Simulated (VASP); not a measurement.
# NaF: G0W0 on PBE, by tags set and frequency points

NaF, Fm-3m (no. 225), 2 atoms in the cell. PBE, GW; PAW potentials Na_sv_GW, F_GW (PBE set).

| Tags set | Frequency points | Quasiparticle gap on the mesh (eV) | Gap of the starting point on the mesh (eV) | Quasiparticle gap at the zone centre (eV) | Starting gap at the zone centre (eV) | Correction of the gap between the band edges on the mesh (eV) | Time (s) |
|---|---|---|---|---|---|---|---|
| NOMEGA = 48, OMEGAMAX left out | 48 | 10.55 | 6.30 | 10.55 | 6.30 | 4.25 | 22 |
| NOMEGA = 48, OMEGAMAX = 30 | 48 | 10.53 | 6.30 | 10.53 | 6.30 | 4.23 | 24 |
| NOMEGA = 96, OMEGAMAX left out | 96 | 10.53 | 6.30 | 10.53 | 6.30 | 4.23 | 23 |
| NOMEGA = 96, OMEGAMAX = 30 | 96 | 10.52 | 6.30 | 10.52 | 6.30 | 4.22 | 27 |
| NOMEGA = 96, OMEGAMAX = 20 | 96 | 10.52 | 6.30 | 10.52 | 6.30 | 4.22 | 28 |
| NOMEGA = 96, OMEGAMAX = 60 | 96 | 10.53 | 6.30 | 10.53 | 6.30 | 4.23 | 25 |
| NOMEGA = 200, OMEGAMAX left out | 200 | 10.54 | 6.30 | 10.54 | 6.30 | 4.24 | 24 |
| NOMEGA = 200, OMEGAMAX = 30 | 200 | 10.57 | 6.30 | 10.57 | 6.30 | 4.28 | 29 |

Limits: the gaps are those between levels on the mesh, so a band edge that lies off it isn't seen.

## Input of the first row

INCAR.step1:
```
SYSTEM = NaF
PREC = Accurate
ENCUT = 600
ISMEAR = 0
SIGMA = 0.05
LASPH = .TRUE.
LREAL = .FALSE.
GGA = PE
ALGO = Normal
EDIFF = 1E-8
NELM = 150
LWAVE = .TRUE.
LCHARG = .FALSE.
KPAR = 4
```

INCAR.step2, as INCAR.step1 but for:
```
- ALGO = Normal
- NELM = 150
+ ALGO = Exact
+ NELM = 1
+ ISTART = 1
+ NBANDS = 120
+ LOPTICS = .TRUE.
```

INCAR.step3:
```
SYSTEM = NaF
PREC = Accurate
ENCUT = 600
ISMEAR = 0
SIGMA = 0.05
LASPH = .TRUE.
LREAL = .FALSE.
GGA = PE
ALGO = EVGW0
NBANDS = 120
NBANDSGW = 12
ENCUTGW = 160
NOMEGA = 48
PRECFOCK = Fast
ISTART = 1
LWAVE = .FALSE.
LCHARG = .FALSE.
NELMGW = 1
KPAR = 4
```

KPOINTS:
```
k-points
0
Gamma
  4 4 4
```

POSCAR:
```
NaF
1.0
    0.0000000000      2.3200000000      2.3200000000
    2.3200000000      0.0000000000      2.3200000000
    2.3200000000      2.3200000000      0.0000000000
Na F
1 1
Direct
    0.0000000000      0.0000000000      0.0000000000
    0.5000000000      0.5000000000      0.5000000000
```

Commands (each step's output is kept before the next begins):
```
cat potpaw_PBE.64/Na_sv_GW/POTCAR potpaw_PBE.64/F_GW/POTCAR > POTCAR
cp INCAR.step1 INCAR
mpirun -np 4 vasp_std > vasp.out
cp INCAR.step2 INCAR
mpirun -np 4 vasp_std > vasp.out
cp INCAR.step3 INCAR
mpirun -np 4 vasp_std > vasp.out
```

Changes of the last row against the first:
```
(step 3)
- NOMEGA = 48
+ NOMEGA = 200
+ OMEGAMAX = 30
```

VASP 6.6.1 took 22 s on 4 cores (Intel Xeon Platinum 8488C (Sapphire Rapids)), a shared host.
